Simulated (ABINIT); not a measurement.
Here is an ABINIT 10.8.3 (patched build) calculation.

run.abi

```
# Pseudopotentials
pp_dirpath "./"
pseudos "Cr.LDA_PW-JTH.xml, B.LDA_PW-JTH.xml"

# Structure
acell 3*1.0 Angstrom
rprim
     0.0000000000     2.0796800000     2.0796800000
     2.0796800000     0.0000000000     2.0796800000
     2.0796800000     2.0796800000     0.0000000000
ntypat 2
znucl 24 5
natom 2
typat 1 2
chkprim 0
chksymtnons 0
tolsym 1.0e-6
xred
            1/2            1/2            1/2
            0.0            0.0            0.0

# Plane-wave basis
ecut 23.0
pawecutdg 45.0
pawovlp -1
ecutsm 0.5

# k points
kptopt 1
ngkpt 8 8 8
nshiftk 1
shiftk 0.0 0.0 0.0

# Exchange and correlation
ixc 7

# Bands and occupations
nband 14
occopt 3
tsmear 0.05 eV

# Spin
nsppol 2
spinat
     0.0000000000     0.0000000000     3.0000000000
     0.0000000000     0.0000000000     0.0000000000

# DFT+U
usepawu 1
lpawu 2 -1
upawu 7.0 0.0 eV
jpawu 0.9 0.0 eV

# SCF cycle
nstep 80
tolvrs 1.0e-10

# Output
iomode 3
prteig 0
prtebands 0
prtwf 0
prtden 0

# Relaxation
ionmov 2
optcell 2
ntime 50
tolmxf 2.0e-5
dilatmx 1.08
```

Potentials or basis: JTH PAW LDA v2.0.

Run with:

```bash
$ abinit run.abi > log 2>&1
```

Task: Predict the space group after relaxing (to 0.05 Å).

Result: Fm-3m (No. 225).

Task: Estimate the band gap on the k mesh.

Result: None (metal or under the smearing width).

Task: Estimate the relaxed volume.

Result: 10.33 Å³/atom.

Step by step:
| step | energy change (eV) | largest force (eV/Å) | pressure (GPa) | volume (Å³) |
| --- | --- | --- | --- | --- |
| 1 | 0.0000 | 0.0000 | 11.45 | 17.99 |
| 2 | -0.0330 | 0.0000 | 5.43 | 18.63 |
| 3 | -0.0445 | 0.0000 | 1.38 | 19.26 |
| 4 | -0.0475 | 0.0000 | 2.24 | 19.48 |
| 5 | -0.0401 | 0.0000 | 2.76 | 18.91 |
| 6 | -0.0099 | 0.0000 | -7.03 | 22.63 |
| 7 | -0.0505 | 0.0000 | 1.16 | 19.78 |
| 8 | -0.0533 | 0.0000 | 1.20 | 20.13 |
| 9 | 1.2162 | 0.0000 | 110.80 | 13.92 |
| 10 | -0.0540 | 0.0000 | 0.91 | 20.24 |
| 11 | -0.0545 | 0.0000 | 0.67 | 20.33 |
| 12 | -0.0550 | 0.0000 | 0.14 | 20.57 |
| 13 | -0.0551 | 0.0000 | 0.03 | 20.64 |
| 14 | -0.0551 | 0.0000 | 0.00 | 20.66 |

Caveat: a cell with one magnetic atom can't hold antiferromagnetic order, which such compounds often take; the U is typed as a test and isn't derived for this compound; the atomic spheres overlap. The state reached can hang on the start; a lower one may exist.

The LDA+U cell relaxation behind this (2 atoms in its input) took 8 min on one thread of Arm Neoverse V1. The host was shared, so the time is rough.
